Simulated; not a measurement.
Computed with DFT PBE, scalar-relativistic, plane waves, PAW. All cells share a 420 eV cutoff and Γ-centred k meshes spaced at most about 0.3 Å⁻¹ (about 0.25 or finer for metals, 2π included). Spin is collinear in cells that carry moments; the others ran without spin or lost their moments.

Temperature and zero-point effects are left out.

Question: Order these relaxed structures of ScIn₃As₂ by energy, lowest first, with the energy over the lowest of them.
A. (no moments) Space group P6/mmm (No. 191), hexagonal, a = 5.764 Å, c = 5.179 Å. Around Sc lie 6 As at 3.33 Å; In has 4 In at 2.88 Å and 4 As at 3.08 Å; around As lie 6 In at 3.08 Å, 3 As at 3.33 Å and 3 Sc at 3.33 Å.
B. (no moments) Space group P6mm (No. 183), hexagonal, a = 5.703 Å, c = 5.328 Å. Sc is surrounded by 6 As at 3.37 Å and 6 In at 3.43 Å; In has 4 In at 2.85 Å, 4 As at 3.10–3.17 Å and 2 Sc at 3.43 Å; As has 6 In at 3.10–3.17 Å, 3 As at 3.29 Å and 3 Sc at 3.37 Å.
C. (parallel moments up to 0.6 μB) Space group P6/mmm (No. 191), hexagonal, a = 4.902 Å, c = 11.650 Å. Sc has 2 In at 2.97 Å; In on a site of symmetry 6mm is surrounded by 1 In at 2.86 Å and 1 Sc at 2.97 Å; In on a site of symmetry 6/mmm is surrounded by 6 As at 2.83 Å and 2 In at 2.86 Å; around As lie 3 In at 2.83 Å and 3 As at 2.83 Å.

Answer: B (0 meV/atom), A (15 meV/atom), C (718 meV/atom). Counting As atoms around In and Sc (those within 1.25 times the shortest such distance or 1.15 times the sum of covalent radii; the shortest distance is added where it is long for a bond; a slash parts the counts of unlike sites): B has Sc 6, In 4 from 3.1 Å; A has Sc 6, In 4; C has Sc 12 from 6.5 Å, In 6/6 from 4.0 Å. All come from invented guesses. Even the lowest of the cells shown lies +0.13 eV/atom against the elements.

The k mesh leaves some 4 meV/atom of noise in the energy of each metallic cell. The magnetic state reached may not be the lowest. Cells relaxed within their symmetry can be saddle points. Some structure types and database cells were kept out of the candidates from the start, so a known form may be missing.
